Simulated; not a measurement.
Mo₂WS₆: relaxed-ion elastic tensor

Method: DFT PBE, scalar-relativistic, plane waves, PAW. Settings: 420 eV plane-wave cutoff, Γ-centred 12×12×2 mesh, fixed occupations. No spin polarisation.

Relaxed structure:
```
Mo W S
1.0
     3.18579    0.00000    0.00000
    -1.59290    2.75898    0.00000
     0.00000    0.00000   23.35663
Mo W S
2 1 6
Direct
  0.00000 0.00000 0.66647
  0.00000 0.00000 0.33353
  0.00000 0.00000 0.00000
  0.33333 0.66667 0.73336
  0.33333 0.66667 0.06730
  0.33333 0.66667 0.40043
  0.33333 0.66667 0.93270
  0.33333 0.66667 0.26664
  0.33333 0.66667 0.59957
```

The structure comes from a generated guess, relaxed at this level; another structure or a mixture of phases may lie lower. Spin–orbit coupling is left out, which matters for heavy elements. No dispersion correction is applied, so modes and constants that involve weak contacts between layers, chains or molecules come out too soft.

Question: Give the relaxed-ion elastic constants (GPa, Voigt order xx yy zz yz xz xy, on the Cartesian axes of the cell above).

Answer:
```
174.9  41.3   0.4   0.0   0.0   0.0
 41.3 174.9   0.4   0.0   0.0   0.0
  0.4   0.4   1.8   0.0   0.0   0.0
  0.0   0.0   0.0  -0.1   0.0   0.0
  0.0   0.0   0.0   0.0  -0.1   0.0
  0.0   0.0   0.0   0.0   0.0  66.8
```

Question: Is the crystal stable against homogeneous strain?

Answer: No: the tensor has an eigenvalue of -0.1 GPa, so some strain lowers the energy.

Time and hardware: the PBE elastic-constant run behind this (9 atoms in its input) took 27 min on 4 threads of Arm Neoverse N1, with a peak memory of 1.4 GiB. Command: `dft run input.yaml --threads 4 --pin off --max-ram 8192MiB --backend cpu --events-out ev --progress --plain --runs-dir out`. The host was shared, and the program was a development build.
